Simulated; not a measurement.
All numbers below come from an electronic-structure code, DFT PBE, scalar-relativistic, plane waves, PAW. Settings: cutoff 420 eV, Γ-centred meshes spaced at most about 0.3 Å⁻¹ (2π included), Gaussian smearing. No spin polarisation in the final relaxations.

These are static total energies at zero pressure.

Two relaxed structures of ScAlN2:

A.

```xyz
4
Lattice="1.5277 0.8820 4.9361 -1.5277 0.8820 4.9361 0.0000 -1.7640 4.9361" Properties=species:S:1:pos:R:3 pbc="T T T"
Sc    0.0000    0.0000    0.0000
Al    0.0000    0.0000    7.4042
N     0.0000    0.0000    3.6066
N     0.0000    0.0000   11.2017
```

B.

```xyz
4
Lattice="3.3398 0.0000 0.0000 -1.6699 2.8923 0.0000 0.0000 0.0000 5.1967" Properties=species:S:1:pos:R:3 pbc="T T T"
Sc    1.6699    0.9641    2.5389
Al    0.0000    1.9282    0.0065
N     0.0000    1.9282    1.8989
N     1.6699    0.9641    4.7019
```

Task: Which is lower in energy, and by how much?

Result: A is lower, by 51 meV/atom. A has Sc and Al ordered on rock salt sites, space group R-3m (No. 166), 10.0 Å³/atom and a gap of 0.80 eV on its mesh; B has Sc and Al ordered on wurtzite sites, space group P3m1 (No. 156), 12.5 Å³/atom and a gap of 3.16 eV. Counting N atoms around Al and Sc (those within 1.25 times the shortest such distance or 1.15 times the sum of covalent radii), A has Sc 6, Al 6 and B has Sc 4, Al 4. The denser one is the lower, and pressure would at first widen the difference. In A, around Sc lie 6 N at 2.21 Å, 6 Al at 3.03 Å and 6 Sc at 3.06 Å; Al has 6 N at 2.10 Å and 6 Sc at 3.03 Å; N is surrounded by 3 Al at 2.10 Å and 3 Sc at 2.21 Å. In B, Sc is surrounded by 3 N at 2.03 Å, 1 N at 2.16 Å, 1 N at 3.03 Å and 6 Al at 3.18–3.29 Å; Al has 4 N at 1.89–1.99 Å, 6 Sc at 3.18–3.29 Å and 1 N at 3.30 Å; N on its first site has 1 Al at 1.89 Å and 3 Sc at 2.03 Å; 1 more site not described. Both come from invented guesses.

Kohn–Sham gaps at this level usually fall short of measured ones. Cells relaxed within their symmetry can be saddle points.

Time and hardware: two of the runs behind this (PBE cell relaxation; inputs of 4 atoms) took 17 s of wall time each, on one thread of Intel Xeon 6975P-C (Granite Rapids). Launch command: `dft run input.yaml --threads 1 --pin off --max-ram 2560MiB --backend cpu --events-out ev --progress --plain --runs-dir out`. The hosts were shared with other jobs. The program was a development build.
